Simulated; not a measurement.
Input

```yaml
crystal:
  lattice:
    - [0.0, 2.514509054, 2.514509054]
    - [2.514509054, 0.0, 2.514509054]
    - [2.514509054, 2.514509054, 0.0]
  atoms:
    - { symbol: Fe, position: [0.125, 0.125, 0.125], spin: 2.5 }
    - { symbol: Fe, position: [0.875, 0.875, 0.875], spin: -2.5 }
hamiltonian:
  xc: rpbe
  pseudopotentials:
    kind: paw
    paw:
      Fe: "pseudopotentials/Fe.paw"
basis:
  ecutwfc: 420
  fft_grid_basis: typed
kpoints:
  mp_grid: { grid: [11, 11, 11], shift: [0, 0, 0] }
magnetization:
  spin_polarized: true
scf:
  occupations: { method: fermi_dirac, width: 0.05 }
relax:
  max_steps: 60
  f_tol: 0.01
  cell: {}
output:
  write_density: true
  write_potential: true
  elf: true
  volumetric_format: npy
```

Output

```
Engine: dft, aarch64-unknown-linux-gnu
Pseudopotentials: kind: paw
Pseudopotential: Fe, paw, valence charge 16, recommended cutoff 420 eV (normal) 
Functional definition: RPBE
  parameter kappa = 0.804
  parameter beta = 0.06672455060314922
  exchange = rpbe_x(kappa = kappa, mu = beta*pi^2/3)
  correlation = pbe_c(beta = beta)
Crystal: 2 atoms, lattice volume = 31.797 Å³
Basis set: ecut = 420 eV, 609 PW (Γ), exchange–correlation on 48×48×48 points (8 copies of the dense FFT grid, shifted against one another)
Bands: 23, of which v1, the nominal top of the filled ones, is band 16 counted from 1 (15 counted from 0)
Symmetry: 24 space group operations
Space group: F-43m (ITA 216), of the structure as read, at distance tolerance 3.2e-5 Å
Magnetic group: BNS 227.130 (UNI 1632), of the structure as read, at distance tolerance 3.2e-5 Å
k-points: 56 of 1331 (time reversal used)
Non-local potential: Fe, projectors of the file, l = 0: 3, l = 1: 2, l = 2: 3, l = 3: 1
PAW form: soft (Blöchl's): semilocal exchange-correlation on the pseudo side does not see the compensation charge
PAW frozen core: Fe, regenerated for the run's functional, and the local potential with it (the file was generated under x = pbe(κ = 0.804, μ = 0.2195149727645171), c = pbe(β = 0.06672455060314922))
PAW one-centre angular grid: Fe, 590 points (default); XC on 64 Gauss nodes
Initial density: superposition of atomic densities (chi_scale 0.1, normalization cell)
Starting moments: Σ|m| = 5 μB on 2 of 2 sites
Starting magnetic order: antiferromagnet; an inversion exchanges its spin sublattices: spin-degenerate at every k-point
Initial wavefunctions: pseudopotential atomic-orbital guess
Functional: x = rpbe, c = pbe(β = 0.06672455060314922)
iter 1 solved again at ethr=2.17e-3 eV; its pass at ethr=3.10e-3 eV (dr2=6.93e-1 eV) is discarded
SCF iter   1: F=—  HF=-8965.877539 eV  |F-HF|=—  |Δ(HF+E_count)|=         —  Δρ=3.73e-2 (↑3.73e-2 ↓3.73e-2)  dr2=6.98e-1  dr2_m=8.64e-2  M=-0.000 μB ∫|m|=4.395 μB  β_m=0.30  ethr=2.17e-3  ⟨swp⟩=1.0  Hψ=13587  notcnv=0
Mixer restart at iter 1: flushing history
spin=Collinear: Kerker preconditioning applied to the charge; magnetization (m = ρ↑ − ρ↓) channel mixes plain (no charge-response kernel on spin).
SCF iter   2: F=—  HF=-8966.005363 eV  |F-HF|=—  |Δ(HF+E_count)|=   1.28e-1  Δρ=2.22e-2 (↑2.22e-2 ↓2.22e-2)  dr2=1.76e-1  dr2_m=7.80e-2  M=0.000 μB ∫|m|=4.291 μB  β_m=0.43  ethr=2.17e-3  ⟨swp⟩=2.0  Hψ=3282  notcnv=0
...
basis re-selected at this cell: Δ(F+E_penalty+E_count) = +1.150e-3 eV, ΔP = +0.028 GPa vs the last step (what re-selecting the basis moved, of the pressure what is left beyond the Pulay correction that the steps carried, after the strain that the cell walked since its last selection, with what the two solves' SCF thresholds leave and, on support functions, any second-order correction that the steps lacked; it is no measure of the basis error at this ecutwfc). This SCF's stress stands 2.33e-2 GPa from its target on what of the cell is left free (relax.cell.stress_tol is 5.00e-2 GPa) and its largest allowed force component is 4.44e-16 eV/Å (relax.f_tol is 1.00e-2 eV/Å): within both
SCF converged after 10 iterations
Magnetization: 0.0000 μB (16.0000 up, 16.0000 down)
Absolute magnetization: 0.0000 μB (∫|ρ↑−ρ↓|, with the PAW one-centre terms)
Spin contamination: 0.0000 ħ² per cell (⟨S²⟩ above its minimum at these occupations)
Per-site moments (μB) at R_I (Å): [(8.20840356308648e-8, 0.8777609413224446), (-8.201637507089729e-8, 0.8777609413224446)]
Free energy (F): -8967.927260 eV
Harris-Foulkes:  -8967.927260 eV  (|F-HF|=1.82e-11)
Internal energy: -8967.904618 eV  (E = F + TS)
E sigma→0 (E₀):  -8967.915939 eV
Entropy (-TS):   -0.022643 eV (-11.321 meV/atom)
Fermi energy:    13.249183 eV
--- Per-component energies (eV) ---
  E_band       = -594.615885
  E_kinetic    = 710.706502
  E_local      = -5349.049810  (includes V_loc(G=0)·N_el)
  E_nonlocal   = 432.750373
  E_hartree    = 2257.931921
  E_xc         = -235.447551
  E_vxc        = -302.638290  (∫ρ·V_xc dr)
  E_paw        = -2743.869565  (= ΣΔE_a)
  E_vpaw       = -602.250171  (= ΣTr[D̂ρ^β])
  E_aug_tail   = 0.001764  (compensation charges beyond the density's cutoff)
  E_ewald      = -4040.832013
  E_core_change = -0.096238  (= ΣΔE_core)
  E_smearing   = -0.022643  (= −TS)
  E_closure    = -0.000000  (closes the sum)
  Σ components = -8967.927260   (vs F -8967.927260, Δ=0.00e0)
--- Forces (eV/Å), atoms counted from 1 ---
  atom   1  Fe     0.00000000    -0.00000000    -0.00000000
  atom   2  Fe    -0.00000000     0.00000000     0.00000000
  max |Σ_I F_I| component: 1.48e-16 eV/Å
--- Stress (GPa, compression-positive) ---
        0.023342      -0.000000       0.000000
       -0.000000       0.023342      -0.000000
        0.000000      -0.000000       0.023342
  P = ⅓ Tr σ = 0.0233 GPa (0.233 kbar)
--- Band table (eV; the first three rows and the last of 112) ---
  k-point 0 ↑: bands = ["-73.9561", "-73.5997", "-40.0745", "-40.0745", "-40.0745", "-39.5208", "-39.5208", "-39.5208", "6.6478", "10.5916", "10.5916", "10.8611", "10.8611", "10.8611", "12.8757", "12.8757", "12.8757", "14.4489", "14.4489", "27.2279", "27.2279", "27.2279", "27.4671"]
  k-point 1 ↑: bands = ["-73.9505", "-73.6049", "-40.0799", "-40.0799", "-40.0738", "-39.5226", "-39.5155", "-39.5155", "6.8151", "10.5016", "10.5016", "10.8707", "10.9943", "10.9943", "12.7844", "12.8634", "12.8634", "14.4481", "14.4481", "24.5957", "26.2520", "26.2520", "27.7923"]
  k-point 2 ↑: bands = ["-73.9348", "-73.6200", "-40.0938", "-40.0938", "-40.0720", "-39.5275", "-39.5016", "-39.5016", "7.3026", "10.4154", "10.4154", "10.9115", "11.1717", "11.1717", "12.5282", "12.8666", "12.8666", "14.4373", "14.4373", "21.8686", "25.3394", "25.3394", "27.0537"]
  k-point 55 ↓: bands = ["-73.7923", "-73.7591", "-40.2061", "-40.1917", "-39.8418", "-39.7642", "-39.4071", "-39.3950", "9.7677", "9.8785", "11.1685", "11.2849", "11.6512", "11.9574", "12.1713", "12.3605", "14.6123", "14.6540", "15.7853", "16.3881", "16.6253", "17.9615", "27.3374"]
--- Relaxed structure (4 steps of the walk, 4 accepted, 1 SCFs on fresh bases) ---
  F+E_penalty+E_count = -8967.92726041 eV   max|allowed force component| = 4.441e-16 eV/Å   (the final SCF, on the basis selected at the relaxed cell)
  cell:  # Å, volume = 29.6685 Å³
    - [8.152522581395839e-34, 2.4570934097292265, 2.4570934097292265]
    - [2.4570934097292265, 1.3375315244543342e-33, 2.4570934097292265]
    - [2.4570934097292265, 2.4570934097292265, -7.260941484557774e-34]
  atoms:
    - { symbol: Fe, position: [0.12499999999999999, 0.12499999999999999, 0.12499999999999999] }
    - { symbol: Fe, position: [0.8749999999999998, 0.8749999999999998, 0.8749999999999998] }
```

The RPBE relaxation behind this (2 atoms in its input) needed 30 s of wall time on 2 threads (processor not recorded). The program was a development build.
